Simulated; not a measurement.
## BaMn2P2 in the ThCr2Si2-type structure

Computed with an electronic-structure code (plane waves, PAW, 420 eV cutoff): PBE with spin–orbit coupling, two-component spinors, 10×10×10 k-mesh, Gaussian smearing of 0.05 eV; PAW files: the program's generated set soft_2.

```yaml
crystal:
  lattice:
    - [-1.89970, 1.89970, 6.42158]
    - [1.89970, -1.89970, 6.42158]
    - [1.89970, 1.89970, -6.42158]
  atoms:
    - { symbol: Ba, position: [0.00000, 0.00000, 0.00000] }
    - { symbol: Mn, position: [0.75000, 0.25000, 0.50000] }
    - { symbol: Mn, position: [0.25000, 0.75000, 0.50000] }
    - { symbol: P, position: [0.34774, 0.34774, 0.00000] }
    - { symbol: P, position: [0.65226, 0.65226, 0.00000] }
```

The start was a prototype's sites filled with these elements; the Crystallography Open Database holds the compound in this structure.

Starting moments: Mn 3.5 μB on each such atom, all parallel. Spin axis [001] (Cartesian).

The run ends ferromagnetic, with site spin moments Mn 1.48 μB.

The pressure at this geometry is 0.0 GPa.

Q: Which orbitals carry the states at the Fermi level, and how many states are there?

A: Within 0.1 eV of it: Mn 3d 80 %, P 3p 15 % (shares among the projected shells; no valence p shell of Mn is among them). The density of states at the Fermi level is about 2.8 states/eV per cell, averaged over 0.3 eV.

Density of states (tetrahedra, averaged over 0.5 eV; states/eV per cell of 5 atoms; energy in eV from the Fermi level; projections on Löwdin-orthogonalised atomic orbitals, summed over sites):

| E | total | Mn 3d | P 3p | Mn 4s | P 3s | Ba 6s |
| --- | --- | --- | --- | --- | --- | --- |
| -5.60 | 0.3 | 0.1 | 0.2 | 0.0 | 0.0 | 0.0 |
| -5.10 | 3.3 | 0.7 | 1.8 | 0.4 | 0.1 | 0.1 |
| -4.60 | 3.5 | 0.8 | 2.0 | 0.3 | 0.1 | 0.1 |
| -4.10 | 2.2 | 0.9 | 1.1 | 0.1 | 0.0 | 0.0 |
| -3.60 | 7.0 | 2.3 | 4.2 | 0.1 | 0.1 | 0.1 |
| -3.10 | 5.8 | 2.0 | 3.4 | 0.0 | 0.0 | 0.0 |
| -2.60 | 3.0 | 1.6 | 1.2 | 0.0 | 0.0 | 0.0 |
| -2.10 | 2.3 | 1.9 | 0.2 | 0.0 | 0.0 | 0.0 |
| -1.60 | 3.7 | 3.2 | 0.2 | 0.0 | 0.0 | 0.0 |
| -1.10 | 6.4 | 5.5 | 0.4 | 0.0 | 0.1 | 0.0 |
| -0.60 | 4.1 | 3.1 | 0.4 | 0.0 | 0.0 | 0.0 |
| -0.10 | 3.2 | 2.3 | 0.4 | 0.0 | 0.0 | 0.0 |
| 0.40 | 4.6 | 3.2 | 0.6 | 0.1 | 0.1 | 0.1 |
| 0.90 | 4.7 | 3.3 | 0.7 | 0.1 | 0.0 | 0.1 |
| 1.40 | 3.9 | 2.0 | 1.0 | 0.1 | 0.1 | 0.1 |

Site moments are of spin, integrated over Gaussian weights of 0.5 Å, which gives about a tenth less on f atoms than spheres do. The moments were started parallel, and the real magnetic order may be another.

Of two timed runs behind this (inputs of 5 atoms), the shorter needed 73 s of wall time and the longer 2.5 min, on 4 threads of Arm Neoverse V1. Among them: PBE single point with spin-orbit coupling, 2.5 min. Launch command: `dft run input.yaml --threads 4 --pin off --max-ram 7168MiB --backend cpu --events-out ev --progress --plain --runs-dir out`. The hosts were shared, and the program was a development build.
